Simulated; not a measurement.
## Stability checks on a candidate for RbHg

The structure comes from a generated guess, relaxed at this level; another structure or a mixture of phases may lie lower.

The calculation used DFT PBE, scalar-relativistic, plane waves, PAW. Plane waves to 420 eV, a 10×10×10 mesh through Γ for the 4-atom cell and 0.10 eV Gaussian smearing; no spin polarisation.

```cif
data_structure
_symmetry_space_group_name_H-M 'P 1'
_symmetry_Int_Tables_number 1
_cell_length_a 6.2399
_cell_length_b 6.2399
_cell_length_c 6.2399
_cell_angle_alpha 60.000
_cell_angle_beta 60.000
_cell_angle_gamma 60.000
_cell_volume 171.80
loop_
_atom_site_label
_atom_site_type_symbol
_atom_site_fract_x
_atom_site_fract_y
_atom_site_fract_z
_atom_site_occupancy
Rb1 Rb 0.00000 0.00000 0.00000 1
Rb2 Rb 0.25000 0.25000 0.25000 1
Hg1 Hg 0.50000 0.50000 0.50000 1
Hg2 Hg 0.75000 0.75000 0.75000 1
```

Formation energies are uncorrected and refer to the elements' standard structures at the same level. The references include crystalline Hg.

Question: These tests were run: energy against the elements; phonons at Γ. What do they show?

Answer:

| test | result |
| --- | --- |
| energy against the elements | −0.13 eV/atom |
| phonons at Γ | lowest optical mode 9 cm⁻¹ |

It fails none of these tests. Whether a mixture of other phases lies lower isn't tested here. Phonons away from Γ weren't computed.

Spin–orbit coupling, which can matter for Hg, is left out. The run for the phonons used a 10×10×10 k mesh and Fermi–Dirac smearing of 0.15 eV.

Wall time of the runs, where recorded: PBE single point (4 atoms), 4.5 s; PBE cell relaxation (2 runs, 4 atoms), 64 s to 2.7 min each; PBE phonon run, 5.9 min. They ran on one thread of Arm Neoverse N1. Launch command: `dft run input.yaml --threads 1 --pin off --max-ram 2560MiB --backend cpu --events-out ev --progress --plain --runs-dir out`. This isn't a like-for-like benchmark. The hosts were shared, and the program was a development build.
